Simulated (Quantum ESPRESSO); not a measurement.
**Pt2SeS in Quantum ESPRESSO: the effect of functional**

Crystal: Pt2SeS.

```xyz
4
Lattice="4.4159 0.0000 0.0000 -2.2080 3.8243 0.0000 0.0000 0.0000 4.6367" Properties=species:S:1:pos:R:3 pbc="T T T"
Pt    0.0000    2.5495    0.0000
Pt    2.2080    1.2748    0.0000
Se    0.0000    0.0000    0.0000
S     0.0000    0.0000    2.3184
```

The cell was built by a generator and needn't be a form met in nature.

Alike in all runs:

- Program: Quantum ESPRESSO 7.5
- Task: phonons
- Cutoff: 1170 eV
- Density cutoff: 4680 eV
- k mesh: 2 × 2 × 2, shifted
- Occupations: fermi-dirac, width 0.05 eV
- Spin: no spin polarisation

Each run relaxes the cell or the atoms first.

| functional | potentials or basis | relaxed volume (Å³/atom) | highest phonon frequency (cm⁻¹) |
| --- | --- | --- | --- |
| LDA | PseudoDojo 0.4.1 SR LDA standard | 20.54 | 218 |
| PBE | PseudoDojo 0.4.1 SR PBE standard | 21.95 | 185 |
| PBEsol | PseudoDojo 0.4.1 SR PBEsol standard | 20.99 | 205 |
| PW91 | PseudoDojo 0.4.1 SR PBE standard | 21.98 | 184 |
| BLYP | PseudoDojo 0.4.1 SR PBE standard | ? | ? |
| AM05 | PseudoDojo 0.4.1 SR PBE standard | 20.98 | 201 |
| vdW-DF-cx | PseudoDojo 0.4.1 SR PBE standard | 21.16 | 202 |

**Question.** What does the run with functional BLYP give?

**Answer.** Relaxed volume 23.43 Å³/atom; highest phonon frequency 163 cm⁻¹.

Caveats: all runs use coarse meshes; the mesh is thin for the phonons of a metal; some modes are imaginary; the potentials were made for another functional, which shifts forces and pressure (some runs); the volume moved by over 15 % at a fixed basis, so the end points are rough (some runs); before the sum rule the acoustic modes lie tens of cm⁻¹ from zero, a sign that the density grid also shifts the optical modes (some runs).

Wall-clock times: LDA phonon run, 2.9 min; PBE phonon run, 3.1 min; PBEsol phonon run, 3.2 min; AM05 phonon run, 3.2 min; PW91 phonon run, 3.4 min; BLYP phonon run, 3.7 min; vdW-DF-cx phonon run, 4.6 min. They ran on 4 MPI ranks of Arm Neoverse V2. This isn't a like-for-like benchmark. The hosts were shared with other jobs, which can slow a run.
